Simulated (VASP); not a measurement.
CsRe:

```
Cs Re
1.0
     0.00000    3.42230    3.42230
     3.42230    0.00000    3.42230
     3.42230    3.42230    0.00000
Cs Re
1 1
Direct
  0.25000 0.25000 0.25000
  0.50000 0.50000 0.50000
```

The cell was built by a generator and needn't be a form met in nature.

Base run:

* Program: VASP 6.6.1
* Functional: PBE
* Potentials or basis: VASP PAW PBE potentials, release 64 (Cs_sv, Re_pv)
* Cutoff: 600 eV
* k mesh: 7 × 7 × 7
* Occupations: fermi-dirac, width 0.05 eV
* Spin: no spin polarisation

Its results: pressure -0.7 GPa.

Task: The run is repeated on the same cell with these changes: potentials or basis from VASP PAW PBE potentials, release 64 (Cs_sv, Re_pv) to VASP PAW PBE potentials, release 64 (Cs_sv_GW, Re_sv_GW); further incar settings from ALGO = Fast; EDIFF = 1e-07; NBANDS = 18 to ALGO = Fast; EDIFF = 1e-07; NBANDS = 19; valence electrons from 22 to 24. What comes out?

Result: Pressure -1.6 GPa.

Run times: of two timed runs behind this (PBE band structure; inputs of 2 atoms), the shorter took 3.6 min of wall time and the longer 7.1 min, on one MPI rank of Intel Xeon Platinum 8488C (Sapphire Rapids). Launch command: `mpirun -np 1 vasp_std > vasp.out`. The hosts were shared with other jobs.
